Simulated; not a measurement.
# Structure relaxation of Si3Ge

These are results of DFT PBE, scalar-relativistic, plane waves, PAW, not measurements. Cutoff 420 eV, Γ-centred k mesh, Gaussian smearing, no spin polarisation in the final step.

The start puts Si3Ge on the AlF3 structure type (R-3c, No. 167), with Ge in place of Al, Si in place of F, at a guessed volume.

```
CELL_PARAMETERS angstrom
2.86060 1.65157 4.81405
-2.86060 1.65157 4.81405
0.00000 -3.30313 4.81405
ATOMIC_POSITIONS crystal
Si 0.17750 0.32250 0.75000
Si 0.75000 0.17750 0.32250
Si 0.32250 0.75000 0.17750
Si 0.82250 0.67750 0.25000
Si 0.25000 0.82250 0.67750
Si 0.67750 0.25000 0.82250
Ge 0.50000 0.50000 0.50000
Ge 0.00000 0.00000 0.00000
```

Cell and atoms relax at zero pressure; the relaxation can't lower the symmetry of the start. After a coarse first stage the cell is made exact in the group found at 0.06 Å.

The zero of energy is the elements' standard structures at the same level; no fitted shifts are applied.

Problem. What does it relax into?

Solution. It keeps R-3c (No. 167), but not the shape of the type it started on. Conventional cell: a = 6.134 Å, c = 12.299 Å. Around Si lie 4 Si at 2.57–2.71 Å and 2 Ge at 2.59 Å; around Ge lie 6 Si at 2.59 Å.

Space group R-3c:H (No. 167). a = 6.134 Å, b = 6.134 Å, c = 12.299 Å, α = 90.00°, β = 90.00°, γ = 120.00°
| atom | site | symmetry | x | y | z |
| --- | --- | --- | --- | --- | --- |
| Si | 18e | .2 | 0.5751 | 0.6667 | 0.4167 |
| Ge | 6b | -3. | 0.3333 | 0.6667 | 0.1667 |

Problem. What are its volume, energy, density and gap?

Solution. The volume per atom is 16.70 Å³. The density is 3.90 g/cm³, the energy over the elements is 0.49 eV/atom and the gap on the 12×12×12 mesh is 0 eV (a metal).

The final run used a 12×12×12 mesh on its 8-atom cell and 0.10 eV smearing. For metals, differences of a few meV/atom aren't resolved. A structure relaxed within its symmetry needn't be a true minimum.

Cost: 3 runs of about 5.8 core-minutes in all, on Intel Xeon Platinum 8488C (Sapphire Rapids) (shared hosts).